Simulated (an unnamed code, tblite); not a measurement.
# AsSI with GFN1-xTB from a Python script

These are simulated results from tblite 0.8.0, not measurements. The cell was built from a prototype and was relaxed with r2SCAN in plane waves (unnamed code). It may be hypothetical. It is a single sheet, repeated along a and b, with vacuum along c. All runs are without spin polarisation.

The sheet's in-plane cell has a = 3.820 Å, b = 3.820 Å (γ = 120.0°), and its outermost atoms lie 3.22 Å apart along the normal. As is surrounded by 3 S at 2.52 Å and 3 I at 2.98 Å; S is surrounded by 3 As at 2.52 Å; I is surrounded by 3 As at 2.98 Å.

tblite solves periodic systems at the zone centre alone, so the script builds a cluster of 3×3×1 conventional cells (27 atoms), which folds in a coarse mesh of k points.

The script, run.py:

```python
import json
from ase import Atoms
from ase.build import make_supercell
from ase.units import Bohr, GPa, Hartree
from tblite.interface import Calculator

atoms = Atoms(['As', 'S', 'I'],
              cell=[[3.82027796, 0.0, 0.0], [-1.91013898, 3.30845776, 0.0], [0.0, 0.0, 29.65384502]],
              scaled_positions=[[0.0, 0.0, 0.312255643], [0.333333333, 0.666666667, 0.353491584], [0.666666667, 0.333333333, 0.244758644]],
              pbc=True)
cluster = make_supercell(atoms, [[3, 0, 0], [0, 3, 0], [0, 0, 1]])
calc = Calculator('GFN1-xTB', cluster.numbers, cluster.positions / Bohr, lattice=cluster.cell[:] / Bohr, periodic=cluster.pbc)
calc.set('temperature', 0.02 / Hartree)
calc.set('max-iter', 150)
res = calc.singlepoint()
levels = res.get('orbital-energies') * Hartree
nv = round(res.get('orbital-occupations').sum() / 2)
cells = len(cluster) // len(atoms)
out = {'energy_per_cell': res.get('energy') * Hartree / cells, 'homo': levels[nv - 1], 'lumo': levels[nv],
       'stress': (-res.get('virial') * Hartree / cluster.get_volume() / GPa).tolist(), 'charges': res.get('charges')[:len(atoms)].tolist(), 'electrons': 2 * nv / cells}
json.dump(out, open('results.json', 'w'))
for key, value in out.items():
    print(key, value)
```

Command: `python run.py`.

The log:

```
------------------------------------------------------------
  cycle        total energy    energy error   density error
------------------------------------------------------------
      1     -98.40569546748  -8.6036897E+01   6.8278784E-01
      2     -73.23478039094   2.5170915E+01   1.5388272E+00
      3     -98.66355862235  -2.5428778E+01   4.8220998E-01
      4     -99.82631454180  -1.1627559E+00   3.6850178E-01
      5     -103.2448266385  -3.4185121E+00   8.2968598E-02
      6     -103.4093915097  -1.6456487E-01   3.8429169E-02
      7     -103.4238853739  -1.4493864E-02   2.5062106E-02
      8     -103.4394718194  -1.5586446E-02   5.1506056E-03
      9     -103.4400776987  -6.0587936E-04   5.8834442E-04
     10     -103.4400800729  -2.3741959E-06   4.5388131E-04
     11     -103.4400816759  -1.6029587E-06   2.4075363E-04
     12     -103.4400832499  -1.5740528E-06   5.6233308E-05
     13     -103.4400832701  -2.0138330E-08   4.6700638E-05
     14     -103.4400833013  -3.1182552E-08   1.8620403E-05
------------------------------------------------------------

energy_per_cell -312.74978190039405
homo -10.747562091279054
lumo -7.809599885315712
stress [[79.89655709129548, -31.938201194318918, -62.76619646087389], [-31.938201194318918, 43.01749872952202, 36.238080234635476], [-62.76619646087389, 36.238080234635476, -71.28454679934276]]
charges [0.12470771081826815, -0.1133001460184462, -0.011400932203712653]
electrons 18.0
```

The cycle table is in hartree for the whole cluster, and the lines after it are in eV (the energy for one cell). The printed stress is in GPa and positive in compression, and the pressure is its mean diagonal, here averaged over the vacuum too.

GFN1-xTB gives a gap of 2.94 eV. On the same cell, plane-wave PBE (unnamed code, 12×12×1 k points and the special points) gives a gap of 1.63 eV and r2SCAN a gap of 1.83 eV; on shared hosts these took about 21 and 53 core-seconds on the 3-atom cell. Spin-orbit coupling, left out in all these runs, can cut or reorder the gap by tenths of an eV, up to about 1 eV with Pb or Bi. xTB was fitted to molecules, so gaps, charges and pressures of solids can be far off, and the gap also depends on the size of the cluster.

xTB was fitted mostly to molecules, and a small cluster samples few k points, so gaps, pressures and kinks along a curve can be far from a solid's.

Spin-orbit coupling is left out, which matters wherever the heavy atoms make up the band edges.
